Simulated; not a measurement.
Theory: DFT PBE, scalar-relativistic, plane waves, PAW. Settings: cutoff 420 eV, Γ-centred meshes spaced at most about 0.3 Å⁻¹, and about 0.25 Å⁻¹ or finer for metals (2π included), Gaussian smearing. No spin polarisation.

The zero of energy is the elements' standard structures at the same level; no fitted shifts are applied.

All energies are static (0 K, no zero-point motion). The comparison covers the computed candidates alone. The reference form of As is held partly by dispersion forces, which this level lacks.

A search for Sc2InAs3 gave 5 distinct relaxed structures. Coordination counts As atoms around In and Sc (those within 1.25 times the shortest such distance or 1.15 times the sum of covalent radii, 1.27 where that leaves under three; a plus sign parts nearer from farther groups; the shortest distance is added where it exceeds 1.18 times the sum of covalent radii). Cells relaxed within their symmetry can be saddle points.

Question: Which structure of Sc2InAs3 came out lowest?

Answer: The one with space group P6_3/mcm (No. 193), reached from: LaSi2Ru3 type (P6_3/m), changed on relaxing. It has a = 6.799 Å, c = 6.662 Å, 22.2 Å³/atom, no gap on the mesh. Sc is surrounded by 6 As at 2.76 Å; In is surrounded by 6 As at 2.92 Å and 2 In at 3.33 Å; As is surrounded by 4 Sc at 2.76 Å and 2 In at 2.92 Å. Its energy over the elements is −0.81 eV/atom. It lies below the elements, which doesn't yet make it stable against other compounds or structures. An observed structure of this formula, if there is one, may be missing.

```cif
data_structure
_symmetry_space_group_name_H-M 'P 1'
_symmetry_Int_Tables_number 1
_cell_length_a 6.7987
_cell_length_b 6.7987
_cell_length_c 6.6615
_cell_angle_alpha 90.000
_cell_angle_beta 90.000
_cell_angle_gamma 120.000
_cell_volume 266.66
loop_
_atom_site_label
_atom_site_type_symbol
_atom_site_fract_x
_atom_site_fract_y
_atom_site_fract_z
_atom_site_occupancy
Sc1 Sc 0.33333 0.66667 0.00000 1
Sc2 Sc 0.66667 0.33333 0.50000 1
Sc3 Sc 0.66667 0.33333 0.00000 1
Sc4 Sc 0.33333 0.66667 0.50000 1
In1 In 0.00000 0.00000 0.00000 1
In2 In 0.00000 0.00000 0.50000 1
As1 As 0.35304 0.00000 0.25000 1
As2 As 0.35304 0.35304 0.75000 1
As3 As 0.00000 0.35304 0.25000 1
As4 As 0.64696 0.00000 0.75000 1
As5 As 0.64696 0.64696 0.25000 1
As6 As 0.00000 0.64696 0.75000 1
```

Question: How much higher is the P4/mmm structure with 37.5 Å³/atom and coordination Sc 2, In 4+8 from 3.9 Å (reached from: random cell)?

Answer: 1.14 eV/atom. It has no gap on its mesh. It holds As–As chains (shortest 2.33 Å).

Question: How much higher is the P-6m2 structure with 21.8 Å³/atom and coordination Sc 9, In 3 (reached from: Ce2NiGe3 type (P-6m2))?

Answer: 0.51 eV/atom. It has no gap on its mesh.

Some structure types and database cells were kept out of the candidates from the start, so a known form may be missing.
